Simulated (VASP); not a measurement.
# InGaAs2 (R3m) in VASP: notebook, part 2 of 2

VASP 6.6.1.

## Step 3: Band structure, PBEsol

This run uses another cell than the first one, of 25.81 Å³/atom, 1.044 times its volume.

File POSCAR:

```
InGaAs2                                 
1.0
    0.0000000001     -2.9953215151     -2.9953215153
   -2.9953215151      0.0000000001     -2.9953215153
    2.8365746761      2.8365746761     -5.8318961815
  Ga              In              As            
     1     1     2
Direct
     0.6266142836045235    0.6266142836045235    0.1201571491864624
     0.1254564654734227    0.1254564654734227    0.6236306035797418
     0.5042398086597106    0.5042398086597106    0.4872805740205676
     0.9936894422623429    0.9936894422623429    0.0189316732132284
```

File INCAR.step1:

```
ALGO = Normal
EDIFF = 1E-6
ENCUT = 520
GGA = PS
ISIF = 2
ISMEAR = 0
LASPH = T
LCHARG = T
LREAL = F
LWAVE = F
NBANDS = 26
NELM = 60
PREC = Accurate
SIGMA = 0.02
```

File KPOINTS.step1:

```
k-points
0
Gamma
  3 3 3
```

File INCAR.step2:

```
ALGO = Normal
EDIFF = 1E-6
ENCUT = 520
GGA = PS
ICHARG = 11
ISIF = 2
ISMEAR = 0
LASPH = T
LCHARG = F
LREAL = F
LWAVE = F
NBANDS = 26
NELM = 60
PREC = Accurate
SIGMA = 0.05
```

File KPOINTS.step2:

```
path GLB1,BZGX,QFP1Z,LP
10
line-mode
reciprocal
 0.0000000000  0.0000000000  0.0000000000  G
 0.0000000000 -0.5000000000  0.0000000000  L

 0.0000000000 -0.5000000000  0.0000000000  L
 0.3750000001 -0.3125000000  0.1875000000  B1

 0.3125000000 -0.3125000000  0.5000000000  B
 0.0000000000  0.0000000000  0.5000000000  Z

 0.0000000000  0.0000000000  0.5000000000  Z
 0.0000000000  0.0000000000  0.0000000000  G

 0.0000000000  0.0000000000  0.0000000000  G
 0.3437500000 -0.3437500000  0.0000000000  X

 0.3437500000 -0.3125000000  0.3437500000  Q
 0.5000000000  0.0000000000  0.5000000000  F

 0.5000000000  0.0000000000  0.5000000000  F
 0.4687499999  0.0000000000  0.6562500000  P1

 0.4687499999  0.0000000000  0.6562500000  P1
 0.0000000000  0.0000000000  0.5000000000  Z

 0.0000000000 -0.5000000000  0.0000000000  L
 0.0000000000 -0.4687499999  0.3437500000  P
```

Potentials or basis: VASP PAW PBE potentials, release 64 (Ga_d, In_d, As).

Launch:

```sh
> cat potpaw_PBE.64/Ga_d/POTCAR potpaw_PBE.64/In_d/POTCAR potpaw_PBE.64/As/POTCAR > POTCAR
> cp INCAR.step1 INCAR
> cp KPOINTS.step1 KPOINTS
> mpirun -np 1 vasp_std > vasp.out
> cp INCAR.step2 INCAR
> cp KPOINTS.step2 KPOINTS
> mpirun -np 1 vasp_std > vasp.out
```

It took 2 min on 1 thread of Intel Xeon Platinum 8259CL at 2.50GHz (Skylake/Cascade Lake), shared host; peak memory 0.39 GiB.

Results (log left out):

```
Band gap on the k mesh  : 0.18 eV, direct
Band gap along the path : 0.17 eV, indirect (least direct gap 0.18 eV)
```

Levels at the corners of the path, in eV from the valence-band top:
```csv
point,band 16,band 17,band 18,band 19,band 20,band 21
Γ,-0.57,-0.01,-0.01,0.17,0.75,3.56
L,-2.82,-2.13,-1.68,1.63,2.42,4.51
L,-2.82,-2.13,-1.68,1.63,2.42,4.51
B1,-3.25,-1.92,-1.69,2.53,2.66,4.48
B,-3.25,-1.92,-1.69,2.53,2.66,4.48
Z,-0.99,-0.48,-0.48,0.31,1.48,4.11
Z,-0.99,-0.48,-0.48,0.31,1.48,4.11
Γ,-0.57,-0.01,-0.01,0.17,0.75,3.56
Γ,-0.57,-0.01,-0.01,0.17,0.75,3.56
X,-3.15,-2.05,-1.66,2.29,3.46,4.24
Q,-3.15,-2.05,-1.66,2.29,3.46,4.24
F,-2.28,-0.98,-0.89,0.82,1.39,1.86
F,-2.28,-0.98,-0.89,0.82,1.39,1.86
P1,-2.38,-1.60,-1.12,1.21,1.76,2.23
P1,-2.38,-1.60,-1.12,1.21,1.76,2.23
Z,-0.99,-0.48,-0.48,0.31,1.48,4.11
L,-2.82,-2.13,-1.68,1.63,2.42,4.51
P,-2.38,-1.60,-1.12,1.21,1.76,2.23
```

Caveat: the k mesh is coarse (spacing up to 0.58 Å⁻¹), so the values aren't converged; the log is that of the step along the path at fixed density, whose energy, stress, charges and moments have no meaning; the PAW data sets were made with another functional, which shifts forces and pressure a little; spin-orbit coupling is left out, which moves the levels of the heavy elements.

## Step 4: Band structure, PBEsol

This run uses another cell than the first one, of 26.05 Å³/atom, 1.054 times its volume.

File POSCAR:

```
InGaAs2
1.0
    0.0000000000     -2.9643263600     -2.9643263600
   -2.9643263600      0.0000000000     -2.9643263600
    2.9643263600      2.9643263600     -5.9286527100
Ga In As
1 1 2
Direct
    0.6250000000      0.6250000000      0.1250000000
    0.1250000000      0.1250000000      0.6250000000
    0.5000000000      0.5000000000      0.5000000000
    0.0000000000      0.0000000000      0.0000000000
```

File INCAR.step1:

```
  PREC = Accurate
  ENCUT = 520
  EDIFF = 1E-6
  ISMEAR = 0
  SIGMA = 0.02
  LREAL = F
  LASPH = T
  NELM = 100
  ALGO = Normal
  ISIF = 2
  LWAVE = F
  LCHARG = T
  GGA = PS
  NBANDS = 26
```

File KPOINTS.step1:

```
Automatic mesh
0
Gamma
  9 9 9
```

File INCAR.step2:

```
  PREC = Accurate
  ENCUT = 520
  EDIFF = 1E-6
  ISMEAR = 0
  SIGMA = 0.05
  LREAL = F
  LASPH = T
  NELM = 100
  ALGO = Normal
  ISIF = 2
  LWAVE = F
  LCHARG = F
  GGA = PS
  NBANDS = 26
  ICHARG = 11
```

KPOINTS.step2, as its differences from that of step 3:

```diff
@@ -1,3 +1,3 @@
 path GLB1,BZGX,QFP1Z,LP
-10
+20
 line-mode
```

Launch:

```sh
> cat potpaw_PBE.64/Ga_d/POTCAR potpaw_PBE.64/In_d/POTCAR potpaw_PBE.64/As/POTCAR > POTCAR
> cp INCAR.step1 INCAR
> cp KPOINTS.step1 KPOINTS
> mpirun -np 1 vasp_std > vasp.out
> cp INCAR.step2 INCAR
> cp KPOINTS.step2 KPOINTS
> mpirun -np 1 vasp_std > vasp.out
```

Run time: 5.7 min. Hardware: 1 thread of Intel Xeon Platinum 8488C (Sapphire Rapids), shared host; peak memory 0.59 GiB.

The run converged. Its results:

| Quantity | Value |
| --- | --- |
| Band gap along the path | none (metal or under the smearing width) |

Levels at the corners of the path, in eV from the Fermi level:
| point | band 14 | band 15 | band 16 | band 17 | band 18 | band 19 | band 20 | band 21 | band 22 | band 23 |
| --- | --- | --- | --- | --- | --- | --- | --- | --- | --- | --- |
| Γ | -1.04 | -1.04 | -0.38 | -0.02 | 0.00 | 0.00 | 0.90 | 3.68 | 3.68 | 3.71 |
| L | -5.64 | -2.91 | -2.86 | -1.87 | -1.79 | 1.89 | 2.36 | 3.95 | 4.55 | 5.70 |
| L | -5.64 | -2.91 | -2.86 | -1.87 | -1.79 | 1.89 | 2.36 | 3.95 | 4.55 | 5.70 |
| B1 | -5.79 | -3.38 | -3.29 | -1.93 | -1.89 | 2.17 | 2.56 | 4.62 | 5.03 | 5.91 |
| B | -5.79 | -3.38 | -3.29 | -1.93 | -1.89 | 2.17 | 2.56 | 4.62 | 5.03 | 5.91 |
| Z | -3.81 | -0.71 | -0.71 | -0.51 | -0.51 | 0.78 | 1.48 | 4.24 | 4.24 | 4.77 |
| Z | -3.81 | -0.71 | -0.71 | -0.51 | -0.51 | 0.78 | 1.48 | 4.24 | 4.24 | 4.77 |
| Γ | -1.04 | -1.04 | -0.38 | -0.02 | 0.00 | 0.00 | 0.90 | 3.68 | 3.68 | 3.71 |
| Γ | -1.04 | -1.04 | -0.38 | -0.02 | 0.00 | 0.00 | 0.90 | 3.68 | 3.68 | 3.71 |
| X | -5.78 | -3.53 | -3.19 | -2.06 | -1.83 | 2.06 | 3.17 | 4.07 | 5.05 | 5.75 |
| Q | -5.78 | -3.53 | -3.19 | -2.06 | -1.83 | 2.06 | 3.17 | 4.07 | 5.05 | 5.75 |
| F | -5.99 | -2.41 | -2.41 | -1.03 | -1.03 | 0.67 | 1.45 | 1.88 | 4.55 | 4.56 |
| F | -5.99 | -2.41 | -2.41 | -1.03 | -1.03 | 0.67 | 1.45 | 1.88 | 4.55 | 4.56 |
| P1 | -5.88 | -2.48 | -2.32 | -1.72 | -1.16 | 1.27 | 1.64 | 2.18 | 4.32 | 4.83 |
| P1 | -5.88 | -2.48 | -2.32 | -1.72 | -1.16 | 1.27 | 1.64 | 2.18 | 4.32 | 4.83 |
| Z | -3.81 | -0.71 | -0.71 | -0.51 | -0.51 | 0.78 | 1.48 | 4.24 | 4.24 | 4.77 |
| L | -5.64 | -2.91 | -2.86 | -1.87 | -1.79 | 1.89 | 2.36 | 3.95 | 4.55 | 5.70 |
| P | -5.88 | -2.48 | -2.32 | -1.72 | -1.16 | 1.27 | 1.64 | 2.18 | 4.32 | 4.83 |

Caveat: the log is that of the step along the path at fixed density, whose energy, stress, charges and moments have no meaning; the PAW data sets were made with another functional, which shifts forces and pressure a little; spin-orbit coupling is left out, which moves the levels of the heavy elements.

## Step 5: Band structure, PBEsol

This run uses another cell than the first one, of 22.81 Å³/atom, 0.923 times its volume.

File INCAR:

```
SYSTEM = InGaAs2
ALGO = Fast
EDIFF = 1E-6
ENCUT = 200
GGA = PS
ISIF = 2
ISMEAR = 0
LASPH = .True.
LCHARG = .False.
LREAL = .False.
LWAVE = .False.
NBANDS = 26
NELM = 80
PREC = Accurate
SIGMA = 0.02
```

File KPOINTS:

```
k-points
0
Gamma
  9 9 9
  0 0 0
```

File POSCAR:

```
InGaAs2                                 
1.0
    0.0000000001     -2.8317941825     -2.8317941827
   -2.8317941825      0.0000000001     -2.8317941827
    2.8487269022      2.8487269022     -5.6805210757
  Ga              In              As            
     1     1     2
Direct
     0.6257237943632042    0.6257237943632042    0.1228286169106937
     0.1235804801015501    0.1235804801015501    0.6292585596949536
     0.5059225188002404    0.5059225188002404    0.4822324435954871
     0.9947732067350055    0.9947732067350055    0.0156803797988657
```

File KPOINTS_OPT:

```
path GLB1,BZGX,QFP1Z,LP
10
line-mode
reciprocal
 0.0000000000  0.0000000000  0.0000000000  G
 0.0000000000 -0.5000000000  0.0000000000  L

 0.0000000000 -0.5000000000  0.0000000000  L
 0.3750000001 -0.3125000000  0.1875000000  B1

 0.3125000000 -0.3125000000  0.5000000000  B
 0.0000000000  0.0000000000  0.5000000000  Z

 0.0000000000  0.0000000000  0.5000000000  Z
 0.0000000000  0.0000000000  0.0000000000  G

 0.0000000000  0.0000000000  0.0000000000  G
 0.3437500000 -0.3437500000  0.0000000000  X

 0.3437500000 -0.3125000000  0.3437500000  Q
 0.5000000000  0.0000000000  0.5000000000  F

 0.5000000000  0.0000000000  0.5000000000  F
 0.4687499999  0.0000000000  0.6562500000  P1

 0.4687499999  0.0000000000  0.6562500000  P1
 0.0000000000  0.0000000000  0.5000000000  Z

 0.0000000000 -0.5000000000  0.0000000000  L
 0.0000000000 -0.4687499999  0.3437500000  P
```

Launch:

```sh
> cat potpaw_PBE.64/Ga_d/POTCAR potpaw_PBE.64/In_d/POTCAR potpaw_PBE.64/As/POTCAR > POTCAR
> mpirun -np 1 vasp_std > vasp.out
```

Run time: 2 min. Hardware: 1 thread of Intel Xeon Platinum 8259CL at 2.50GHz (Skylake/Cascade Lake), shared host; peak memory 0.19 GiB.

The run converged, but a check on its numbers failed (symmetry, net force, bounds or a known fault of this set-up), so they aren't taken as properties of the crystal.

Caveat: the cutoff lies under the usual one of these potentials, so the numbers hold a large basis-set error; the PAW data sets were made with another functional, which shifts forces and pressure a little; spin-orbit coupling is left out, which moves the levels of the heavy elements.
